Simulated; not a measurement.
Theory: DFT PBE, scalar-relativistic, plane waves, PAW. All cells share a 420 eV cutoff and Γ-centred k meshes spaced at most about 0.3 Å⁻¹ (about 0.25 or finer for metals, 2π included). No spin polarisation.

Each guess is relaxed in cell and atoms at zero pressure, on a coarse mesh first where it starts far from rest and then on a converged one. The steps can't lower the symmetry of the start, but it can rise. Energies are static (0 K, no zero-point motion).

Two unrelaxed guesses for BeSe5:

A.

```cif
data_structure
_symmetry_space_group_name_H-M 'P6_3/mmc'
_symmetry_Int_Tables_number 194
_cell_length_a 7.5207
_cell_length_b 7.5207
_cell_length_c 7.3842
_cell_angle_alpha 90.000
_cell_angle_beta 90.000
_cell_angle_gamma 120.000
_cell_volume 361.71
loop_
_atom_site_label
_atom_site_type_symbol
_atom_site_symmetry_multiplicity
_atom_site_Wyckoff_symbol
_atom_site_fract_x
_atom_site_fract_y
_atom_site_fract_z
_atom_site_occupancy
Be1 Be 2 a 0.00000 0.00000 0.00000 1
Se1 Se 4 f 0.33333 0.66667 0.42924 1
Se2 Se 6 g 0.50000 0.00000 0.00000 1
```

B.

```cif
data_structure
_symmetry_space_group_name_H-M 'P6/mmm'
_symmetry_Int_Tables_number 191
_cell_length_a 6.1222
_cell_length_b 6.1222
_cell_length_c 4.7223
_cell_angle_alpha 90.000
_cell_angle_beta 90.000
_cell_angle_gamma 120.000
_cell_volume 153.28
loop_
_atom_site_label
_atom_site_type_symbol
_atom_site_symmetry_multiplicity
_atom_site_Wyckoff_symbol
_atom_site_fract_x
_atom_site_fract_y
_atom_site_fract_z
_atom_site_occupancy
Be1 Be 1 a 0.00000 0.00000 0.00000 1
Se1 Se 2 c 0.33333 0.66667 0.00000 1
Se2 Se 3 g 0.50000 0.00000 0.50000 1
```

Question: Where do they end, and which end is lower?

Answer: A ends lower, by 202 meV/atom. A: P6_3/mmc at 30.1 Å³/atom → P6/mmm at 33.1 Å³/atom; B: P6/mmm at 25.5 Å³/atom → P6/mmm at 26.6 Å³/atom. Counting Se atoms around Be (those within 1.25 times the shortest such distance or 1.15 times the sum of covalent radii, 1.27 where that leaves under three; a plus sign parts nearer from farther groups; the shortest distance is added where it exceeds 1.18 times the sum of covalent radii), the end of A has Be 6+18 from 4.6 Å and the end of B has Be 18 from 4.0 Å. End of A. Conventional cell: a = 9.264 Å, c = 2.676 Å. Be has 2 Be at 2.68 Å; Se on a site of symmetry -6m2 has 5 Se at 2.67–2.68 Å; Se on a site of symmetry mmm has 4 Se at 2.67–2.68 Å. End of B. Conventional cell: a = 7.243 Å, c = 3.512 Å. Be is surrounded by 2 Be at 3.51 Å and 18 Se at 4.02–4.18 Å (long against the sum of covalent radii); Se on a site of symmetry -6m2 has 6 Se at 2.73 Å; around Se on a site of symmetry mmm lie 4 Se at 2.73 Å, 6 Se at 3.51–3.62 Å and 4 Be at 4.02 Å.

Ends held by symmetry can be saddle points. Neither end is the lowest form computed: that has space group R-3m (No. 166) and lies 0.43 eV/atom below the better end. Even the lowest of the cells shown lies +0.62 eV/atom against the elements. Be atoms have no neighbour within bonding distance in P6/mmm at 26.6 Å³/atom, so such a cell has in effect fallen apart. Some types were kept out of the candidates beforehand, so the set may lack a known form.
